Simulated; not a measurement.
# Cr3Se4: one geometry, two states

An SCF can end in more than one state. Here Cr3Se4, derived from a known structure by a point defect, is run from each state found earlier: which lies lowest, and what else changes?

Program: an electronic-structure code. Level of theory: DFT, PBE, with U = 5.5 eV and J = 0.41 eV on Cr d, plane waves, PAW. These are calculated values, not measurements.

## (1) The system as given

Cell: a = 7.198 Å, b = 7.740 Å, c = 7.206 Å, α = 61.21°, β = 75.58°, γ = 108.33°. First neighbours, in Å of the first eight atoms: Cr1: 6 Se at 2.26 to 2.87; Cr2: 6 Se at 2.31 to 2.93; Cr3: 5 Se at 2.42 to 2.77; Cr4: 5 Se at 2.47 to 2.73, 1 Cr at 2.78; Cr5: 5 Se at 2.47 to 2.61; Cr6: 6 Se at 2.50 to 2.81; Se7: 4 Cr at 2.43 to 2.81; Se8: 4 Cr at 2.31 to 2.66.

As a file:

```
Cr Se
1.0
    -0.24192    3.90141    6.04417
     6.58183   -4.07301   -0.00653
     6.27359    3.54363    0.10136
Cr Se
6 8
Direct
  0.00681 0.47538 0.52150
  0.96594 0.00178 0.51230
  0.01091 0.53123 0.00702
  0.47334 0.73437 0.79552
  0.53108 0.78965 0.20779
  0.46649 0.24738 0.73436
  0.21065 0.26839 0.07884
  0.77291 0.73527 0.92776
  0.24468 0.79505 0.57300
  0.71760 0.18626 0.49371
  0.25334 0.35567 0.48613
  0.73925 0.21980 0.94211
  0.73235 0.67665 0.46085
  0.26958 0.81498 0.04370
```

The cell carries a charge of +1 e on a uniform background.

The states: A, Cr1 up, Cr2 up, Cr3 up, Cr4 up, Cr5 up, Cr6 up, Se7 down, Se8 down, Se9 down, Se10 down, Se11 down, Se12 down, Se13 down, Se14 down (collinear spin); B, Cr1 down, Cr2 down, Cr3 down, Cr4 up, Cr5 down, Cr6 down, Se11 up, Se12 up (collinear spin). Each run reads its own saved solution as saved_state.

## (2) State A: the run

File input.yaml:

```yaml
crystal:
  lattice:
    - [-0.241918, 3.901406, 6.044167]
    - [6.581835, -4.073013, -0.006534]
    - [6.273588, 3.543634, 0.101365]
  atoms:
    - { symbol: Cr, position: [0.006807, 0.47538, 0.521495], spin: 3.0 }
    - { symbol: Cr, position: [0.965938, 0.001782, 0.512296], spin: 3.0 }
    - { symbol: Cr, position: [0.010909, 0.531227, 0.007017], spin: 3.0 }
    - { symbol: Cr, position: [0.473336, 0.734371, 0.795523], spin: 3.0 }
    - { symbol: Cr, position: [0.531082, 0.789646, 0.207787], spin: 3.0 }
    - { symbol: Cr, position: [0.466495, 0.247384, 0.734359], spin: 3.0 }
    - { symbol: Se, position: [0.210653, 0.268387, 0.078845] }
    - { symbol: Se, position: [0.772909, 0.735274, 0.92776] }
    - { symbol: Se, position: [0.244682, 0.795052, 0.572996] }
    - { symbol: Se, position: [0.717603, 0.186258, 0.493713] }
    - { symbol: Se, position: [0.253344, 0.355674, 0.486134] }
    - { symbol: Se, position: [0.739254, 0.219797, 0.942112] }
    - { symbol: Se, position: [0.732354, 0.676652, 0.460851] }
    - { symbol: Se, position: [0.269575, 0.814981, 0.043701] }
kpoints:
  mp_grid: { grid: [3, 3, 3], shift: [0.0, 0.0, 0.0] }
magnetization:
  spin_polarized: true
scf:
  occupations: { method: fermi_dirac }
  lower_state_search: "off"
  max_iter: 200
hamiltonian:
  pseudopotentials: { kind: paw }
  xc: pbe
  hubbard:
    projectors: all-electron-ortho-atomic
    sites: [{ species: Cr, l: d, u: 5.5, j: 0.41 }]
total_charge: 1
basis:
  ecutwfc: 420
  fft_grid_basis: typed
output:
  forces: true
  stress: true
  eigenvalues: true
  bader: true
  populations: true
  elf: true
  write_potential: true
  volumetric_format: npy
  dos:
    e_range: [-12, 8]
    de: 0.05
    projected: { site_lists: { Cr: [Cr], Se: [Se] } }
checkpoint:
  read: saved_state
```

Log, shortened:

```text
Warning: checkpoint.read: basis.xc_grid differs: saved 1, current 2 (points along each axis for each point of the dense box; where the key is left out runs that use forces, runs that use the stress, dielectric runs by a finite field, finite-displacement phonons, runs of [...]
Warning: RAYON_NUM_THREADS=2 ignored (pool sized by the plan → 2); use --threads N
Cr: projections on atomic orbitals take those of the free atom [Ne] 3s2 3p6 3d5 4s1, of charge +0.00 (hamiltonian.pseudopotentials.projection_atoms); the dataset's partial waves leave at most 7.0e-7 of an orbital's norm unspanned inside its sphere
Se: projections on atomic orbitals take those of the free atom [Ar] 3d10 4s2 4p4, of charge +0.00 (hamiltonian.pseudopotentials.projection_atoms); the dataset's partial waves leave at most 2.3e-6 of an orbital's norm unspanned inside its sphere
[...]
Pseudopotentials: kind: paw
Pseudopotential: Cr, paw, valence charge 14, recommended cutoff 420 eV (normal), Cr.paw
Pseudopotential: Se, paw, valence charge 16, recommended cutoff 420 eV (normal), Se.paw
Functional definition: PBE
[...]
Crystal: 14 atoms, lattice volume = 292.746 Å³
Basis set: ecut = 420 eV, 5691 PW (Γ), exchange–correlation on 100×108×100 points (8 copies of the dense FFT grid, shifted against one another)
Bands: 138, of which v1, the nominal top of the filled ones, is band 106 counted from 1 (105 counted from 0)
Symmetry: 1 space group operations
Space group: P1 (ITA 1), of the structure as read, at distance tolerance 6.6e-5 Å
[...]
  atom   7  Se    -0.49029400    -1.37374616     0.87544863
  atom   8  Se     0.85472452     1.46419334    -0.99166615
[...]
--- Stress (GPa, compression-positive) ---
        4.421584       2.280381      -2.279894
        2.280381       7.435827      -1.503627
       -2.279894      -1.503626       7.616566
  P = ⅓ Tr σ = 6.4913 GPa (64.913 kbar)
--- Band table (eV; the first three rows and the last of 28) ---
[...]
Occupation matrices written to <dir>
--- Löwdin populations: 14 sites ---
  site symbol       q [e]    m [muB]
     0     Cr     13.2740     3.9114
     1     Cr     13.2709     4.0547
     2     Cr     13.2590     4.1682
     3     Cr     13.2715     4.1092
     4     Cr     13.2509     4.0434
     5     Cr     13.2273     4.0789
     6     Se     16.3222    -0.8241
     7     Se     16.3022    -0.7237
     8     Se     16.3591    -0.6795
     9     Se     16.3774    -0.6196
    10     Se     16.2952    -0.7133
    11     Se     16.3059    -0.7847
    12     Se     16.4154    -0.6425
    13     Se     16.3670    -0.5248
  spilling = 0.003327 (of n_electrons = 211.000000)
--- Bader charges: 14 sites ---
  site symbol  charge [e]  shift [e]    m [muB]
     0     Cr      1.1001     0.0000     3.6595
     1     Cr      1.0777     0.0001     3.7984
     2     Cr      1.0629     0.0003     3.9162
     3     Cr      1.0641     0.0001     3.8609
     4     Cr      1.1040     0.0005     3.7842
     5     Cr      1.1140     0.0001     3.8252
     6     Se     -0.6277     0.0005    -0.6276
     7     Se     -0.6577     0.0003    -0.4863
     8     Se     -0.6998     0.0002    -0.4630
     9     Se     -0.7504     0.0000    -0.3873
    10     Se     -0.6318     0.0002    -0.4910
    11     Se     -0.6141     0.0001    -0.5869
    12     Se     -0.7494     0.0005    -0.4425
    13     Se     -0.7918     0.0008    -0.2627
  estimated error of the sums over rays = 5.3e-4 e
```

Run time: 5 min. Hardware: 2 threads of an x86-64 CPU, shared host; peak memory 1.4 GiB.

## (3) State A: levels and charges

Counts of states in windows (eV from the Fermi level; tetrahedra), total and projected:

```
from    to  total     up   down  Cr d  Se p
-7.0  -6.0   0.04   0.04   0.00  0.02  0.02
-6.0  -5.0   4.63   4.61   0.03  2.20  2.03
-5.0  -4.0  11.34   7.35   4.00  5.10  5.49
-4.0  -3.0  15.45  11.39   4.08  8.72  6.14
-3.0  -2.0  15.77   9.94   5.82  6.93  8.10
-2.0  -1.0  12.55   5.47   7.08  3.21  8.78
-1.0   0.0   7.13   4.14   2.99  1.53  5.22
 0.0   1.0   4.35   4.35   0.00  1.38  2.63
 1.0   2.0   4.72   4.72   0.00  1.49  2.88
 2.0   3.0   1.99   1.99   0.00  0.64  1.24
 3.0   4.0   4.11   0.01   4.10  3.30  0.14
 4.0   5.0  12.95   1.26  11.68  9.42  0.70
```

Gathered by element (positive charge: electrons given up): Löwdin charges also hold the electrons that the projection spills.

| element | atoms | Bader charge (e) | Bader volume (Å³) | Löwdin charge (e) | Bader moment, size (μB) |
| --- | --- | --- | --- | --- | --- |
| Cr | 6 | +1.06 to +1.11 | 11.8 to 12.8 | +0.73 to +0.77 | 3.66 to 3.92 |
| Se | 8 | -0.79 to -0.61 | 24.8 to 29.5 | -0.41 to -0.30 | 0.26 to 0.63 |

Löwdin charges rest on a small set of atomic orbitals that misses 0.3 % of the electrons, so they need not add up to the cell's charge and can differ from Bader's even in sign.

Occupation eigenvalues of the Hubbard shells:

```csv
atom,shell,spin,eigenvalues
Cr1,d,up,0.66 0.72 0.97 0.98 0.98
Cr1,d,down,0.03 0.05 0.06 0.14 0.18
Cr2,d,up,0.61 0.85 0.96 0.97 0.99
Cr2,d,down,0.02 0.04 0.05 0.09 0.19
Cr3,d,up,0.65 0.83 0.97 0.98 0.98
Cr3,d,down,0.03 0.03 0.04 0.10 0.14
Cr4,d,up,0.72 0.74 0.98 0.98 0.99
Cr4,d,down,0.03 0.04 0.04 0.12 0.14
Cr5,d,up,0.63 0.79 0.98 0.98 0.98
Cr5,d,down,0.03 0.03 0.04 0.11 0.17
Cr6,d,up,0.62 0.79 0.98 0.98 0.99
Cr6,d,down,0.03 0.03 0.04 0.11 0.15
```

The main site moments: Cr1 up, Cr2 up, Cr3 up, Cr4 up, Cr5 up, Cr6 up, Se7 down, Se8 down, Se9 down, Se10 down, Se11 down, Se12 down, Se13 down, Se14 down.

## (4) Run from state B

Changes to input.yaml since step 2:

```diff
@@ -6,8 +6,8 @@
   atoms:
-    - { symbol: Cr, position: [0.006807, 0.47538, 0.521495], spin: 3.0 }
-    - { symbol: Cr, position: [0.965938, 0.001782, 0.512296], spin: 3.0 }
-    - { symbol: Cr, position: [0.010909, 0.531227, 0.007017], spin: 3.0 }
+    - { symbol: Cr, position: [0.006807, 0.47538, 0.521495], spin: -3.0 }
+    - { symbol: Cr, position: [0.965938, 0.001782, 0.512296], spin: -3.0 }
+    - { symbol: Cr, position: [0.010909, 0.531227, 0.007017], spin: -3.0 }
     - { symbol: Cr, position: [0.473336, 0.734371, 0.795523], spin: 3.0 }
-    - { symbol: Cr, position: [0.531082, 0.789646, 0.207787], spin: 3.0 }
-    - { symbol: Cr, position: [0.466495, 0.247384, 0.734359], spin: 3.0 }
+    - { symbol: Cr, position: [0.531082, 0.789646, 0.207787], spin: -3.0 }
+    - { symbol: Cr, position: [0.466495, 0.247384, 0.734359], spin: -3.0 }
     - { symbol: Se, position: [0.210653, 0.268387, 0.078845] }
@@ -42,3 +42,2 @@
   eigenvalues: true
-  bader: true
   populations: true
```

Log, shortened:

```text
Warning: checkpoint.read: basis.xc_grid differs: saved 1, current 2 (points along each axis for each point of the dense box; where the key is left out runs that use forces, runs that use the stress, dielectric runs by a finite field, finite-displacement phonons, runs of [...]
Warning: RAYON_NUM_THREADS=2 ignored (pool sized by the plan → 2); use --threads N
Cr: projections on atomic orbitals take those of the free atom [Ne] 3s2 3p6 3d5 4s1, of charge +0.00 (hamiltonian.pseudopotentials.projection_atoms); the dataset's partial waves leave at most 7.0e-7 of an orbital's norm unspanned inside its sphere
Se: projections on atomic orbitals take those of the free atom [Ar] 3d10 4s2 4p4, of charge +0.00 (hamiltonian.pseudopotentials.projection_atoms); the dataset's partial waves leave at most 2.3e-6 of an orbital's norm unspanned inside its sphere
[...]
Pseudopotentials: kind: paw
Pseudopotential: Cr, paw, valence charge 14, recommended cutoff 420 eV (normal), Cr.paw
[...]
  atom   4  Cr    -1.61667985     0.68768753     0.92476654
  atom   5  Cr     0.18651435     0.87127009     0.65849150
  atom   6  Cr     1.31654040     0.10128314    -0.68380090
  atom   7  Se    -0.39510033    -1.48803596     0.90402151
  atom   8  Se     0.90642583     1.55631538    -1.14114232
[...]
--- Stress (GPa, compression-positive) ---
        4.129412       2.195657      -2.103217
        2.195657       7.564768      -1.549269
       -2.103217      -1.549269       7.100880
  P = ⅓ Tr σ = 6.2650 GPa (62.650 kbar)
--- Band table (eV; the first three rows and the last of 28) ---
[...]
Occupation matrices written to <dir>
--- Löwdin populations: 14 sites ---
  site symbol       q [e]    m [muB]
     0     Cr     13.2567    -3.8775
     1     Cr     13.2502    -4.0116
     2     Cr     13.2377    -4.1168
     3     Cr     13.1984     3.8241
     4     Cr     13.2412    -4.0137
     5     Cr     13.2213    -4.0701
     6     Se     16.3494     0.3644
     7     Se     16.3426     0.3814
     8     Se     16.3892     0.3861
     9     Se     16.3895     0.4021
    10     Se     16.2882     0.6867
    11     Se     16.2969     0.7663
    12     Se     16.4224     0.2970
    13     Se     16.3937     0.1838
  spilling = 0.003424 (of n_electrons = 211.000000)
```

Wall time 3.7 min (2 threads of an x86-64 CPU, shared host); peak memory 1.5 GiB.

## (5) State B: levels and charges

States per cell by energy window, from dos.tsv and pdos.tsv (tetrahedra; eV from the Fermi level):

```
from    to  total     up   down   Cr d  Se p
-7.0  -6.0   0.01   0.00   0.01   0.00  0.01
-6.0  -5.0   6.17   2.12   4.05   2.89  2.80
-5.0  -4.0  10.40   3.36   7.02   5.40  4.37
-4.0  -3.0  17.10   6.41  10.68   9.36  6.97
-3.0  -2.0  13.52   5.10   8.42   5.45  7.37
-2.0  -1.0  12.25   6.79   5.45   2.83  8.86
-1.0   0.0   7.52   3.21   4.31   1.63  5.54
 0.0   1.0   5.67   1.98   3.69   2.09  3.19
 1.0   2.0   4.25   0.02   4.22   1.49  2.44
 2.0   3.0   1.17   0.00   1.17   0.42  0.67
 3.0   4.0   5.13   3.71   1.41   3.66  0.35
 4.0   5.0  14.75  10.46   4.29  11.14  0.98
```

Gathered by element (positive charge: electrons given up): Löwdin charges also hold the electrons that the projection spills.

```
element  atoms  Löwdin charge (e)  sphere moment, size (μB)
     Cr      6     +0.74 to +0.80              3.19 to 3.52
     Se      8     -0.42 to -0.29              0.12 to 0.42
```

Löwdin charges rest on a small set of atomic orbitals that misses 0.3 % of the electrons, so they need not add up to the cell's charge and can differ from Bader's even in sign.

Occupation eigenvalues of the Hubbard shells:

```
atom  shell  spin               eigenvalues
 Cr1      d    up  0.03 0.05 0.06 0.14 0.19
 Cr1      d  down  0.66 0.69 0.97 0.98 0.99
 Cr2      d    up  0.02 0.04 0.06 0.08 0.20
 Cr2      d  down  0.55 0.88 0.97 0.97 0.99
 Cr3      d    up  0.03 0.03 0.05 0.09 0.14
 Cr3      d  down  0.59 0.85 0.98 0.98 0.99
 Cr4      d    up  0.57 0.69 0.98 0.99 0.99
 Cr4      d  down  0.03 0.04 0.07 0.14 0.18
 Cr5      d    up  0.03 0.04 0.04 0.11 0.17
 Cr5      d  down  0.63 0.77 0.98 0.98 0.99
 Cr6      d    up  0.03 0.03 0.03 0.11 0.15
 Cr6      d  down  0.62 0.79 0.98 0.98 0.99
```

The main site moments: Cr1 down, Cr2 down, Cr3 down, Cr4 up, Cr5 down, Cr6 down, Se11 up, Se12 up.

## (6) The states side by side

| state | free energy (meV/atom) | largest site moment (μB) | size of the net moment (μB/cell) | gap (eV) | pressure (GPa) | largest force (eV/Å) | SCF cycles |
| --- | --- | --- | --- | --- | --- | --- | --- |
| A | 0.0 | 3.52 | 19.10 | metal | – | 2.71 | 11 |
| B | 30.7 | 3.52 | 12.97 | metal | – | 2.69 | 11 |

The cell is charged, so the pressure depends on the background and is left out.

State A wins by 30.7 meV per atom over B. The atoms are far from rest (forces to 2.7 eV/Å), so order and character hold for this geometry alone. Every run converged, so convergence alone does not show that a state is the lowest.

Caveats: the k mesh is coarse for a cell without a gap; charged cell with a uniform background.
